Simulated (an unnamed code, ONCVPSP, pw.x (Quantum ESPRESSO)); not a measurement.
## Ga (Z = 31): does the ONCV potential hold in the solid?

* Element: Ga (Z = 31)
* Generator: ONCVPSP 4.0.1.1 (patched build)
* Type: optimised norm-conserving Vanderbilt (ONCV)
* Functional: PBEsol
* Relativity: scalar-relativistic
* Frozen core: [Ar] 3d10
* Valence charge: 3
* Reference configuration: 4s2 4p1
* Partial waves: 4s: rc 2.68 bohr, ncon 4, nbas 7, qcut 2.8 1/bohr, 2 projectors, debl 3.5 Ha; 4p: rc 3.40 bohr, ncon 4, nbas 7, qcut 2.7 1/bohr, 1 projector; d scattering state at 0.24 Ha: rc 3.20 bohr, ncon 4, nbas 7, qcut 3.4 1/bohr, 2 projectors, debl 2.8 Ha
* Local potential: polynomial inside 2.02 bohr (lpopt 5, dvloc0 1 Ha)
* Core correction: Teter function, fcfact 4.25, rcfact 1.15

Atomic tests: cutoffs needed: 4.0 Ha and 14 Ha (the cutoffs (Ha) at which the residual kinetic energy of the hardest occupied pseudo-wave falls to 1 and 0.1 mHa per electron) The cutoffs count occupied waves only; projector 2 of the s channel, the hardest unoccupied one, needs 23 Ha at the loose tolerance.; ghost test: no bound ghost flagged; GHOST(+) flagged for s at 128.3 eV; largest excitation error: -134 meV (all-electron minus pseudo) for 4s1 4p0, out of 4 test configurations.

Crystal test: diamond Ga in pw.x 7.5, no spin, 8³ k-points, Fermi–Dirac smearing 0.01 Ry, cutoffs 50/200 Ry. The reference is all-electron LAPW (unnamed code) with the same functional, mesh and smearing; V0 and B0 come from Birch–Murnaghan fits to the pressures at five volumes. Errors are pseudo minus all-electron; Δ is the rms difference of the E(V) curves that follow from these fits, minima aligned, over ±6 % about the mean V0. Mesh and smearing are coarse, so the numbers serve the comparison and aren't converged zero-temperature values; the lattice is a test structure that the element need not adopt.

| V (Å³/atom) | P all-electron (GPa) | P pseudo (GPa) |
| --- | --- | --- |
| 22.715 | 2.51 | 1.98 |
| 23.312 | 1.16 | 0.70 |
| 23.910 | -0.01 | -0.41 |
| 24.508 | -1.03 | -1.38 |
| 25.105 | -1.91 | -2.21 |

All-electron: a0 = 5.761 Å (V0 = 23.90 Å³/atom), B0 = 43.7 GPa.

Pseudopotential: mean pressure error (GPa): -0.41; a0 (Å): 5.743; a0 error (%): -0.31; B0 error (%): -0.9; Δ (meV/atom): 2.1. The largest radius (3.40 bohr) exceeds half the bond length (2.36 bohr), so the spheres overlap, which is one possible source of error among others.

Q: At the middle volume, how do free energy and pressure move when the wave cutoff is lowered (ecutrho kept at four times it)?

A:

```csv
cutoff (Ry),shift of F (meV/atom),shift of P (GPa)
22,+9.9,-0.03
30,+3.1,-0.12
40,+0.2,+0.00
```

Input at the middle volume:

```
&control
  calculation='scf', prefix='x', pseudo_dir='./', outdir='./tmp', tstress=.true., disk_io='none'
/
&system
  ibrav=0, nat=2, ntyp=1, ecutwfc=50, ecutrho=200, nbnd=10,
  occupations='smearing', smearing='fd', degauss=0.01
/
&electrons
  conv_thr=1e-09, mixing_beta=0.4, electron_maxstep=70
/
ATOMIC_SPECIES
Ga 1.0 Ga.UPF
CELL_PARAMETERS angstrom
  0.00000000 2.88088900 2.88088900
  2.88088900 0.00000000 2.88088900
  2.88088900 2.88088900 0.00000000
ATOMIC_POSITIONS crystal
Ga 0.0000 0.0000 0.0000
Ga 0.2500 0.2500 0.2500
K_POINTS automatic
8 8 8 0 0 0
```

```bash
pw.x < Ga.scf.in > Ga.scf.out
```

Lines of the output:

```
Message from routine setup:
     using ibrav=0 with symmetry is DISCOURAGED, use correct ibrav instead
     lattice parameter (alat)  =       7.6991  a.u.
     unit-cell volume          =     322.7054 (a.u.)^3
     number of electrons       =         6.00
     number of Kohn-Sham states=           10
     kinetic-energy cutoff     =      50.0000  Ry
     charge density cutoff     =     200.0000  Ry
     scf convergence threshold =      1.0E-09
     Exchange-correlation= PBESOL
     number of k points=    29  Fermi-Dirac smearing, width (Ry)=  0.0100
     iteration #  1     ecut=    50.00 Ry     beta= 0.40
     total energy              =     -10.10057678 Ry
     estimated scf accuracy    <       0.00711381 Ry
     iteration #  2     ecut=    50.00 Ry     beta= 0.40
     total energy              =     -10.10016488 Ry
     estimated scf accuracy    <       0.00251935 Ry
     iteration #  3     ecut=    50.00 Ry     beta= 0.40
     total energy              =     -10.10018397 Ry
     estimated scf accuracy    <       0.00000222 Ry
     iteration #  4     ecut=    50.00 Ry     beta= 0.40
     total energy              =     -10.10018511 Ry
     estimated scf accuracy    <       0.00000007 Ry
     iteration #  5     ecut=    50.00 Ry     beta= 0.40
     total energy              =     -10.10018513 Ry
     estimated scf accuracy    <       0.00000001 Ry
     iteration #  6     ecut=    50.00 Ry     beta= 0.40
     total energy              =     -10.10018513 Ry
     estimated scf accuracy    <          1.5E-09 Ry
     iteration #  7     ecut=    50.00 Ry     beta= 0.40
     the Fermi energy is     2.9540 ev
!    total energy              =     -10.10018513 Ry
     estimated scf accuracy    <          2.9E-11 Ry
     smearing contrib. (-TS)   =      -0.00562603 Ry
     The total energy is F=E-TS. E is the sum of the following terms:
     one-electron contribution =       2.88641614 Ry
     hartree contribution      =       0.46078793 Ry
     xc contribution           =      -4.53647838 Ry
     ewald contribution        =      -8.90528479 Ry
     convergence has been achieved in   7 iterations
          total   stress  (Ry/bohr**3)                   (kbar)     P=       -4.08
     Message from routine punch:
     Nothing written, as per user request (disk_io='none')
```

The run at the middle volume (29 k-points, 7 iterations) took about 12 s on one core of a shared host (Neoverse-N1, 64 threads, 124 GiB, load 125).
